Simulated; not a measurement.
**What DFT gives for MnS**

```xyz
2
Lattice="0.0162 2.5695 2.5334 2.6023 -0.0229 2.5726 2.5849 2.5913 -0.0055" Properties=species:S:1:pos:R:3 pbc="T T T"
Mn    5.0111    2.8618    2.7520
S     2.7838    2.5681    2.7432
```

Single point with PBE, with U_eff = 6.4 eV on Mn d (all-electron-ortho-atomic projectors), spin-orbit coupling. Cutoff 420 eV, PAW datasets, 6×6×6 (shifted by 0, 0.5, 0.5 steps) k mesh, fermi-dirac filling (width 0.1 eV).

Magnetic state (reached from a saved solution, and it need not be the lowest): Mn1 along (0.00, 0.71, 0.70).

How is the charge shared?

Bader charges in e: Mn +1.28, S -1.28. In the mean Mn gives up most and S takes most.

Which orbitals make up the band edges?

Within 0.7 eV of the edges, the states project mainly on S p (84 %) below the gap and on Mn s (54 %) and Mn d (15 %) above it.

Is the cell too large or too small?

The pressure is 19.0 GPa (compression positive), so with the atoms held at these fractions the cell would first expand; the forces are large, so a full relaxation may end otherwise. The principal stresses 9.0, 18.0, 29.9 GPa differ, so its shape would change too.

Metal or insulator? Give the gap.

The gap on the k mesh is 1.57 eV; the mesh may miss the band edges, so the true gap of this level can be smaller.

How large are the moments?

Mn1 4.69 μB of spin moment in Bader basins; net size 5.00 μB a cell.

Origin: a cell with some sites substituted, so it need not be a known compound. Caveats: an odd or shifted mesh can miss the band edges, so this level's true gap may be smaller; atoms or cell far from equilibrium; the SCF threshold is loose for a stress.

Cost: the run behind this (2 atoms in its input) took 61 s (wall time) on 2 threads of Arm Neoverse V2. The command was `dft run input.yaml --threads 2 --pin off --max-ram 5120MiB --backend cpu --events-out ev --progress --plain --runs-dir out`. The host was shared, and the program was a development build.
